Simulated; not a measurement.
# YSi2 (AlB2 type): bands and what follows from them

Aim: the bands of YSi2 (AlB2 type) near the Fermi level, with what follows from them: the Fermi surface and transport coefficients.

Program: an electronic-structure code. Level of theory: DFT r²SCAN, scalar-relativistic, plane waves, PAW. These are calculated values, not measurements.

1 further run of the same task is left out (set aside as unsound or not needed).

**1. The structure to begin with**

The structure is hexagonal, space group P6/mmm (No. 191). Conventional cell: a = 3.828 Å, b = 3.828 Å, c = 4.145 Å, α = 90.00°, β = 90.00°, γ = 120.00°. Around Y (site symmetry 6/mmm) lie 12 Si at 3.03 Å. Around Si (site symmetry -6m2) lie 3 Si at 2.21 Å and 6 Y at 3.03 Å.

Structure file:

```xyz
3
Lattice="3.8278 0.0000 0.0000 -1.9139 3.3150 0.0000 0.0000 0.0000 4.1446" Properties=species:S:1:pos:R:3 pbc="T T T"
Y     0.0000    0.0000    0.0000
Si    0.0000    2.2100    2.0723
Si    1.9139    1.1050    2.0723
```

The cell is the measured one, not relaxed. An earlier run on this cell at r²SCAN gave 12.18 GPa at 17.531 Å³/atom (10×10×8 mesh), metallic. The cell is compressed at this level.

**2. Bands on a fine mesh, Fermi surface**

Contents of input.yaml:

```yaml
crystal:
  lattice:
    - [3.8278486747, 0.0, 0.0]
    - [-1.9139243374, 3.3150141941, 0.0]
    - [0.0, 0.0, 4.1446493288]
  atoms:
    - { symbol: "Y", position: [0.0, 0.0, 0.0] }
    - { symbol: Si, position: [0.3333333333, 0.6666666667, 0.5] }
    - { symbol: Si, position: [0.6666666667, 0.3333333333, 0.5] }
basis:
  ecutwfc: 500
  ecutrho_ratio: 4
kpoints:
  mp_grid: { grid: [10, 10, 8] }
hamiltonian:
  xc: r2scan
scf:
  occupations: { method: gaussian, width: 0.05 }
output:
  forces: true
  stress: true
  eigenvalues: true
  eigenstates:
    nscf_kmesh: { grid: [18, 18, 14] }
    de_dk: true
    e_range: [-2.5, 2.5]
  write_density: true
  write_potential: true
  elf: true
  volumetric_format: npy
```

Command:

```sh
$ dft run input.yaml --threads 4 --pin off --max-ram 9216MiB --backend cpu --events-out ev --progress --plain --runs-dir out
```

Log:

```text
Warning: RAYON_NUM_THREADS=4 ignored (pool sized by the plan → 4); use --threads N
Engine: dft, x86_64-unknown-linux-gnu
Pseudopotentials: kind: paw
Pseudopotential: Y, paw, valence charge 11, recommended cutoff 500 eV (meta_gga), Y.paw
Pseudopotential: Si, paw, valence charge 4, recommended cutoff 500 eV (meta_gga), Si.paw
Functional definition: r2SCAN
  parameter k0 = 0.174
  parameter k1 = 0.065
  parameter a1 = 4.9479
  exchange = r2scan_x(k0 = k0, k1 = k1, a1 = a1)
  correlation = r2scan_c
Crystal: 3 atoms, lattice volume = 52.593 Å³
Basis set: ecut = 500 eV, 1305 PW (Γ), exchange–correlation on 120×120×128 points (64 copies of the dense FFT grid, shifted against one another)
Bands: 14, of which v1, the nominal top of the filled ones, is band 10 counted from 1 (9 counted from 0)
Symmetry: 24 space group operations
Space group: P6/mmm (ITA 191), of the structure as read, at distance tolerance 3.7e-5 Å
k-points: 70 of 800
Non-local potential: Y, projectors of the file, l = 0: 3, l = 1: 2, l = 2: 2, l = 3: 1
Non-local potential: Si, projectors of the file, l = 0: 2, l = 1: 2, l = 2: 2
PAW form: soft (Blöchl's): semilocal exchange-correlation on the pseudo side does not see the compensation charge
PAW frozen core: Y, regenerated for the run's functional (the file was generated under x = pbe(κ = 0.804, μ = 0.2195149727645171), c = pbe(β = 0.06672455060314922))
PAW frozen core: Si, regenerated for the run's functional (the file was generated under x = pbe(κ = 0.804, μ = 0.2195149727645171), c = pbe(β = 0.06672455060314922))
PAW one-centre angular grid: Y, 590 points (default); XC on 160 Gauss nodes
PAW one-centre angular grid: Si, 302 points (default); XC on 160 Gauss nodes
Initial density: superposition of atomic densities (neutral atoms: chi_scale 0, normalization atom), corrected by the library's trained network
Initial wavefunctions: pseudopotential atomic-orbital guess
Functional: x = r2scan, c = r2scan; τ floored in thin density (d = 2e-4 eV/Å³)
SCF iter   1: F=—  HF=-5139.132458 eV  |F-HF|=—  |Δ(HF+E_count)|=         —  Δρ=5.10e-3  dr2=1.07e-2  dr2_τ=2.85e-2  ethr=1.77e-3  ⟨swp⟩=5.4  Hψ=5943  notcnv=0
preconditioner: auto → none  [metal: Δε(μ)=0.008 eV  Ē_g=8.353 eV  σ=0.050 eV  W_gap=0.09  n_scr=8 (ndim 8)  ℏωp=17.0 eV  f_vac=0.000  D(μ)=2.70/eV (n_scr^D=22)  sad-step TF]
SCF iter   2: F=—  HF=-5139.204109 eV  |F-HF|=—  |Δ(HF+E_count)|=   7.17e-2  Δρ=3.83e-3  dr2=7.96e-3  dr2_τ=3.43e-5  ethr=5.62e-5  ⟨swp⟩=2.0  Hψ=2427  notcnv=0  defer=23
SCF iter   3: F=—  HF=-5139.205542 eV  |F-HF|=—  |Δ(HF+E_count)|=   1.43e-3  Δρ=1.49e-3  dr2=3.22e-3  dr2_τ=1.97e-4  ethr=4.19e-5  ⟨swp⟩=2.2  Hψ=1802  notcnv=0  defer=23
SCF iter   4: F=—  HF=-5139.204707 eV  |F-HF|=—  |Δ(HF+E_count)|=   8.35e-4  Δρ=3.70e-4  dr2=1.58e-4  dr2_τ=7.20e-6  ethr=1.69e-5  ⟨swp⟩=2.1  Hψ=1195  notcnv=0  defer=23
SCF iter   5: F=—  HF=-5139.204707 eV  |F-HF|=—  |Δ(HF+E_count)|=   4.29e-7  Δρ=7.66e-5  dr2=2.51e-6  dr2_τ=1.80e-7  ethr=8.33e-7  ⟨swp⟩=2.2  Hψ=1362  notcnv=0  defer=23
SCF iter   6: F=—  HF=-5139.204708 eV  |F-HF|=—  |Δ(HF+E_count)|=   1.31e-6  Δρ=3.95e-5  dr2=1.83e-6  dr2_τ=3.47e-8  ethr=1.32e-8  ⟨swp⟩=2.0  Hψ=1622  notcnv=0  defer=23
SCF iter   7: F=—  HF=-5139.204709 eV  |F-HF|=—  |Δ(HF+E_count)|=   1.39e-6  Δρ=1.24e-5  dr2=1.57e-7  dr2_τ=3.86e-9  ethr=9.63e-9  ⟨swp⟩=2.1  Hψ=1232  notcnv=0  defer=23
SCF iter   8: F=—  HF=-5139.204709 eV  |F-HF|=—  |Δ(HF+E_count)|=   4.85e-8  Δρ=2.07e-6  dr2=4.14e-9  dr2_τ=2.86e-11  ethr=8.25e-10  ⟨swp⟩=2.1  Hψ=1338  notcnv=0  defer=23
SCF iter   9: F=—  HF=-5139.204709 eV  |F-HF|=—  |Δ(HF+E_count)|=   2.08e-9  Δρ=5.13e-7  dr2=2.26e-10  dr2_τ=4.49e-12  ethr=2.18e-11  ⟨swp⟩=2.0  Hψ=1352  notcnv=0  defer=23
SCF iter  10: F=-5139.204709 eV  HF=-5139.204709 eV  |F-HF|=2.73e-12  |Δ(HF+E_count)|=  1.07e-10  Δρ=3.41e-8  dr2=4.94e-13  dr2_τ=2.38e-14  ethr=1.00e-12  ⟨swp⟩=5.6  Hψ=5020  notcnv=0
SCF 1 converged in 10 iterations: F = -5139.204709 eV  dr2 = 4.94e-13
NSCF: frozen V_eff on 296 k-points
SCF converged after 10 iterations
Free energy (F): -5139.204709 eV
Harris-Foulkes:  -5139.204709 eV  (|F-HF|=2.73e-12)
Internal energy: -5139.201325 eV  (E = F + TS)
E sigma→0 (E₀):  -5139.203017 eV
Entropy (-TS):   -0.003384 eV (-1.128 meV/atom)
Fermi energy:    12.319960 eV
--- Per-component energies (eV) ---
  E_band       = -58.331288
  E_kinetic    = 396.771838
  E_local      = -565.160922  (includes V_loc(G=0)·N_el)
  E_nonlocal   = 100.685486
  E_hartree    = 188.604035
  E_xc         = -276.314326
  E_vxc        = -329.053627  (∫ρ·V_xc dr)
  E_paw        = -3881.208728  (= ΣΔE_a)
  E_vpaw       = -55.063957  (= ΣTr[D̂ρ^β])
  E_aug_tail   = 0.000013  (compensation charges beyond the density's cutoff)
  E_vtau       = 16.281813  (kinetic-family band-sum trace: ∫τ·v_τ [+ j·A + Jᵃ·Aᵃ] dr)
  E_ewald      = -1102.271901
  E_core_change = -0.306819  (= ΣΔE_core)
  E_smearing   = -0.003384  (= −TS)
  E_closure    = 0.000000  (closes the sum)
  Σ components = -5139.204709   (vs F -5139.204709, Δ=0.00e0)
--- Forces (eV/Å), atoms counted from 1 ---
  atom   1  Y      0.00000000    -0.00000000     0.00000000
  atom   2  Si     0.00000000     0.00000000     0.00000000
  atom   3  Si    -0.00000000    -0.00000000     0.00000000
  max |Σ_I F_I| component: 3.70e-17 eV/Å
--- Stress (GPa, compression-positive) ---
       17.575917      -0.000000       0.000000
        0.000000      17.575917       0.000000
        0.000000       0.000000       1.400772
  P = ⅓ Tr σ = 12.1842 GPa (121.842 kbar)
--- Band table (eV; the first three rows and the last of 70) ---
  k-point 0: bands = ["-31.8895", "-11.3392", "-11.1769", "-11.1769", "-1.4355", "8.6925", "8.6925", "8.7342", "10.2591", "12.5650", "13.4806", "13.4806", "15.0961", "15.0961"]
  k-point 1: bands = ["-31.8887", "-11.3662", "-11.1752", "-11.1752", "-1.3102", "7.8602", "8.7746", "8.7746", "11.1497", "12.6770", "12.8440", "12.8440", "15.3353", "15.3353"]
  k-point 2: bands = ["-31.8869", "-11.4303", "-11.1710", "-11.1710", "-0.9852", "6.6425", "8.9974", "8.9974", "12.0451", "12.0451", "12.5108", "12.9973", "14.2865", "14.2865"]
  k-point 69: bands = ["-31.8598", "-11.3961", "-11.3870", "-11.3322", "1.7994", "2.7359", "6.2515", "8.6710", "9.0909", "14.0500", "15.2855", "16.0683", "16.2784", "16.7707"]
--- Fermi surface from the table of eigenstates, both spin states counted (twice the sheets' area in a run without spin) ---
  How far the three rows differ hints at the mesh's error and does not bound it.
  reading                E - E_F (eV)   area (Å⁻²)  resistivity times mean free path along x, y, z (Ω·m²), under one mean free path over the surface
  by tetrahedra                0.0129       34.784  7.5325e-16  7.5325e-16  1.3189e-15
  by the states' slopes  not read: the table lacks a row of a band that the level cuts (widen output.eigenstates.e_range, raise output.eigenstates.top_band)
  on every second point        0.0275       35.445  7.6008e-16  7.6008e-16  1.1807e-15
```

Wall time 2.9 s (4 threads of Intel Xeon 6975P-C (Granite Rapids), shared host); peak memory 0.59 GiB.

Result: volume 17.531 Å³/atom, pressure 12.18 GPa, no gap.

Bands that cross the Fermi level on the 18×18×14 mesh (edges cut at 2.5 eV from it):

| spin | band | lowest (eV) | highest (eV) |
| --- | --- | --- | --- |
| both | 10 | -1.17 | 2.17 |
| both | 11 | -0.07 | 2.50 |

Density in a lattice plane of the grid's cell (edges 3.83 and 3.83 Å, at 0.500 of the third edge), which holds Si.

Ten even steps from ' ' (0.06 e/Å³) to '@' (0.59 e/Å³):
```
  ......::--==++**%%@@@@@@@@##**++--::::......  
......::::--++**##%%%%@@%%%%##++==--::..........
....::----==****##########****++==--::::........
::::--==++++**++====--==++++++++==--::::::....::
----==++**++==::......::==++**++==----::::::::::
==++******==::      ..::++******++====--------==
**######**--..      ::==######****++++======++++
%%%%%%##++--..  ..::==##%%%%%%####****++++****##
@@@@@@%%**--::::--++##@@@@@@@@%%##********##%%@@
@@@@@@##**++==++**##@@@@@@@@@@##**++==++**##@@@@
@@@@%%##********##%%@@@@@@@@##++--::::--**%%@@@@
%%##****++++****####%%%%%%##==::..  ..--++##%%%%
**++++======++++****######==::      ..--**######
====--------====++******++::..      ::==******++
--::::::::::----==++**++==::......::==++**++==--
::::....::::::--==++++++++==--====++**++++==--::
..........::::--==++****##########****==----::..
............::--==++##%%%%@@%%%%##**++--::::....
    ......::::--++**##@@@@@@@@%%**++==--::......
    ......::--==++##%%@@@@@@%%##++==--::......  
```
Columns run along the first of these edges and rows up along the second, over one cell in 24 and 20 even steps from the bottom left corner. Atoms in the plane (fractional): Si at (0.33, 0.67), Si at (0.67, 0.33).

ELF in the same plane.

Ten even steps from '0' (0.18) to '9' (0.85):
```
111234578999998875432111
112345678888887764322111
223455655555556554332111
344555421111234555433222
556653100000135665543334
677642012200257776555556
888641023202578887655667
998641010025899987655678
998741001368999875445789
998742124789998742124789
998754457899986310014789
987655678999852001014689
876655678887520232014688
665555567775200221024677
543334556653100000135665
322233455543211112455544
211123345565555555655432
111122346778888887654321
111123457889999987543211
011123567899999876532111
```
Columns run along the first of these edges and rows up along the second, over one cell in 24 and 20 even steps from the bottom left corner. Atoms in the plane (fractional): Si at (0.33, 0.67), Si at (0.67, 0.33).

Both are smooth fields of the valence electrons: close to the nuclei they are not physical.

Maxima of ELF outside the ion cores: 0.85 on the Si–Si line, 1.1 Å from Si; 0.78 beside Si, off the lines to its neighbours, 1.1 Å from Si.

ELF in the plane through atom 1 (Y) and two of its nearest Si neighbours, 7.2 Å on a side, that atom in the middle and its first bond to the right.

Ten even steps from ' ' (0.08) to '@' (0.85):
```
  --%%@@@@@@##::  ::++####**++**##%%**--..      ::
  **@@%%**%%@@**  ..++**==..::..++%%%%**==--::::::
..##@@%%++%%@@**  ::**##==..--..++%%%%%%##**++==--
  --%%@@@@@@%%--  ::**%%%%++--==##@@%%%%######++--
..  ..==++==::    ::++######**##%%%%##########**==
==::..            ..::::----==++++******##%%%%##++
********++++--::        ..    ..::==++##%%@@@@%%##
%%****##%%%%**::  ..++%%%%%%++..  ::++##%%%%%%%%%%
**::..--##%%**::  ++@@@@%%@@@@++  ..++##++--::::**
==::==..==##**..  ##@@##--##@@##  ..**##==..==::==
**::::--++##++..  ++@@@@%%@@@@++  ::**%%##--..::**
%%%%%%%%%%##++::  ..++%%%%%%++..  ::**%%%%##****%%
##%%@@@@%%##++==::..    ..        ::--++++********
++##%%%%##******++++==----::::..            ..::==
==**##########%%%%##**######++::    ::==++==..  ..
--++######%%%%@@##==--++%%%%**::  --%%@@@@@@%%--  
--==++**##%%%%%%++..--..==##**::  **@@%%++%%@@##..
::::::--==**%%%%++..::..==**++..  **@@%%**%%@@**  
::      ..--**%%##**++**####++::  ::##@@@@@@%%--  
```
Atoms in the plane (Å from the middle): Si (-3.0, 0.0), Si (-0.6, -3.0), Y (-2.4, 3.0), Si (0.6, 3.0), Y (0.0, 0.0), Si (3.0, 0.0), Y (2.4, -3.0).

**3. States of the whole zone by energy, transport at constant relaxation time**

Edit input.yaml of step 2 so:

```diff
@@ -22,9 +22,2 @@
   eigenvalues: true
-  eigenstates:
-    nscf_kmesh: { grid: [18, 18, 14] }
-    de_dk: true
-    e_range: [-2.5, 2.5]
-  write_density: true
-  write_potential: true
-  elf: true
-  volumetric_format: npy
+  states_by_energy: { minimum_broadening: 0.05 }
```

Command:

```sh
$ dft run input.yaml --threads 4 --pin off --max-ram 9216MiB --backend cpu --events-out ev --progress --plain --runs-dir out
```

Log:

```text
Warning: RAYON_NUM_THREADS=4 ignored (pool sized by the plan → 4); use --threads N
[... 10 set-up lines as earlier in the session ...]
Crystal: 3 atoms, lattice volume = 52.593 Å³
Basis set: ecut = 500 eV, 1305 PW (Γ), exchange–correlation on 120×120×128 points (64 copies of the dense FFT grid, shifted against one another)
Bands: 14, of which v1, the nominal top of the filled ones, is band 10 counted from 1 (9 counted from 0)
[... 2 set-up lines as earlier in the session ...]
k-points: 70 of 800
[... 10 set-up lines as earlier in the session ...]
SCF iter   1: F=—  HF=-5139.132458 eV  |F-HF|=—  |Δ(HF+E_count)|=         —  Δρ=5.10e-3  dr2=1.07e-2  dr2_τ=2.85e-2  ethr=1.77e-3  ⟨swp⟩=5.4  Hψ=5943  notcnv=0
preconditioner: auto → none  [metal: Δε(μ)=0.008 eV  Ē_g=8.353 eV  σ=0.050 eV  W_gap=0.09  n_scr=8 (ndim 8)  ℏωp=17.0 eV  f_vac=0.000  D(μ)=2.70/eV (n_scr^D=22)  sad-step TF]
SCF iter   2: F=—  HF=-5139.204109 eV  |F-HF|=—  |Δ(HF+E_count)|=   7.17e-2  Δρ=3.83e-3  dr2=7.96e-3  dr2_τ=3.43e-5  ethr=5.62e-5  ⟨swp⟩=2.0  Hψ=2427  notcnv=0  defer=23
SCF iter   3: F=—  HF=-5139.205542 eV  |F-HF|=—  |Δ(HF+E_count)|=   1.43e-3  Δρ=1.49e-3  dr2=3.22e-3  dr2_τ=1.97e-4  ethr=4.19e-5  ⟨swp⟩=2.2  Hψ=1802  notcnv=0  defer=23
SCF iter   4: F=—  HF=-5139.204707 eV  |F-HF|=—  |Δ(HF+E_count)|=   8.35e-4  Δρ=3.70e-4  dr2=1.58e-4  dr2_τ=7.20e-6  ethr=1.69e-5  ⟨swp⟩=2.1  Hψ=1195  notcnv=0  defer=23
SCF iter   5: F=—  HF=-5139.204707 eV  |F-HF|=—  |Δ(HF+E_count)|=   4.29e-7  Δρ=7.66e-5  dr2=2.51e-6  dr2_τ=1.80e-7  ethr=8.33e-7  ⟨swp⟩=2.2  Hψ=1362  notcnv=0  defer=23
SCF iter   6: F=—  HF=-5139.204709 eV  |F-HF|=—  |Δ(HF+E_count)|=   2.43e-6  Δρ=3.95e-5  dr2=1.83e-6  dr2_τ=3.47e-8  ethr=1.32e-8  ⟨swp⟩=2.0  Hψ=1634  notcnv=0  defer=23
SCF iter   7: F=—  HF=-5139.204709 eV  |F-HF|=—  |Δ(HF+E_count)|=   2.72e-7  Δρ=1.24e-5  dr2=1.57e-7  dr2_τ=3.87e-9  ethr=9.63e-9  ⟨swp⟩=2.2  Hψ=1240  notcnv=0  defer=23
SCF iter   8: F=-5139.204709 eV  HF=-5139.204709 eV  |F-HF|=5.64e-10  |Δ(HF+E_count)|=   4.87e-8  Δρ=2.07e-6  dr2=4.02e-9  dr2_τ=3.04e-11  ethr=5.26e-10  ⟨swp⟩=5.7  Hψ=3504  notcnv=0
SCF 1 converged in 8 iterations: F = -5139.204709 eV  dr2 = 4.02e-9
NSCF: frozen V_eff on 8 k-points
SCF converged after 8 iterations
Free energy (F): -5139.204709 eV
Harris-Foulkes:  -5139.204709 eV  (|F-HF|=5.64e-10)
Internal energy: -5139.201325 eV  (E = F + TS)
E sigma→0 (E₀):  -5139.203017 eV
Entropy (-TS):   -0.003384 eV (-1.128 meV/atom)
Fermi energy:    12.319944 eV
--- Per-component energies (eV) ---
  E_band       = -58.331427
  E_kinetic    = 396.771841
  E_local      = -565.160803  (includes V_loc(G=0)·N_el)
  E_nonlocal   = 100.685605
  E_hartree    = 188.603828
  E_xc         = -276.314361
  E_vxc        = -329.053677  (∫ρ·V_xc dr)
  E_paw        = -3881.208727  (= ΣΔE_a)
  E_vpaw       = -55.063946  (= ΣTr[D̂ρ^β])
  E_aug_tail   = 0.000013  (compensation charges beyond the density's cutoff)
  E_vtau       = 16.281821  (kinetic-family band-sum trace: ∫τ·v_τ [+ j·A + Jᵃ·Aᵃ] dr)
  E_ewald      = -1102.271901
  E_core_change = -0.306819  (= ΣΔE_core)
  E_smearing   = -0.003384  (= −TS)
  E_closure    = -0.000000  (closes the sum)
  Σ components = -5139.204709   (vs F -5139.204709, Δ=0.00e0)
--- Forces (eV/Å), atoms counted from 1 ---
  atom   1  Y      0.00000000    -0.00000000     0.00000000
  atom   2  Si     0.00000000     0.00000000     0.00000000
  atom   3  Si    -0.00000000    -0.00000000     0.00000000
  max |Σ_I F_I| component: 1.85e-17 eV/Å
--- Stress (GPa, compression-positive) ---
       17.576077      -0.000000       0.000000
       -0.000000      17.576077       0.000000
        0.000000       0.000000       1.400820
  P = ⅓ Tr σ = 12.1843 GPa (121.843 kbar)
--- Band table (eV; the first three rows and the last of 70) ---
  k-point 0: bands = ["-31.8895", "-11.3392", "-11.1768", "-11.1768", "-1.4356", "8.6925", "8.6925", "8.7342", "10.2591", "12.5650", "13.4806", "13.4806", "15.0961", "15.0961"]
  k-point 1: bands = ["-31.8887", "-11.3662", "-11.1751", "-11.1751", "-1.3103", "7.8602", "8.7746", "8.7746", "11.1497", "12.6770", "12.8440", "12.8440", "15.3354", "15.3354"]
  k-point 2: bands = ["-31.8869", "-11.4303", "-11.1710", "-11.1710", "-0.9853", "6.6425", "8.9974", "8.9974", "12.0451", "12.0451", "12.5108", "12.9973", "14.2865", "14.2865"]
  k-point 69: bands = ["-31.8598", "-11.3961", "-11.3870", "-11.3322", "1.7993", "2.7359", "6.2514", "8.6710", "9.0909", "14.0500", "15.2855", "16.0682", "16.2784", "16.7707"]
```

Wall time 38 s (4 threads of Intel Xeon 6975P-C (Granite Rapids), shared host); peak memory 1 GiB.

Result: volume 17.531 Å³/atom, pressure 12.18 GPa, no gap.

A script then sums the file of states by energy over Fermi windows, for rigid-band transport at a constant relaxation time τ. Negative carriers are holes, and the chemical potential counts from the run's Fermi level:

| T (K) | electrons added (10¹⁹ cm⁻³) | chemical potential (eV) | σ/τ xx (10²⁰/Ω m s) | Seebeck xx (μV/K) | Lorenz xx (10⁻⁸ V²/K²) |
| --- | --- | --- | --- | --- | --- |
| 600 | 0 | 0.014 | 11.9 | -2 | 2.36 |
| 600 | 1 | 0.015 | 11.9 | -2 | 2.36 |
| 600 | -1 | 0.014 | 11.9 | -2 | 2.36 |
| 600 | 10 | 0.018 | 11.9 | -1 | 2.37 |
| 600 | -10 | 0.011 | 11.9 | -2 | 2.36 |
| 600 | 100 | 0.053 | 11.9 | 0 | 2.38 |
| 600 | -100 | -0.023 | 11.8 | -3 | 2.35 |
| 900 | 0 | 0.019 | 11.7 | -3 | 2.28 |
| 900 | 1 | 0.020 | 11.7 | -3 | 2.28 |
| 900 | -1 | 0.019 | 11.7 | -3 | 2.28 |
| 900 | 10 | 0.023 | 11.7 | -3 | 2.28 |
| 900 | -10 | 0.015 | 11.7 | -4 | 2.28 |
| 900 | 100 | 0.058 | 11.8 | -2 | 2.30 |
| 900 | -100 | -0.019 | 11.6 | -5 | 2.26 |

**4. Outcome**

```
                               quantity                                             value
       Fermi-surface area, spins summed                                         34.78 Å⁻²
resistivity × mean free path, xx and zz                           0.75, 1.32 × 10⁻¹⁵ Ω m²
                  largest S²σ/τ along x  at 900 K with 100 × 10¹⁹ cm⁻³ holes, S = -5 μV/K
```

In words: On the fine mesh the Fermi surface has sheets from 2 bands. Among the cases computed, S²σ/τ along x is largest at 900 K for hole doping of 100 × 10¹⁹ cm⁻³. That is the edge of the range tried, not a located peak.
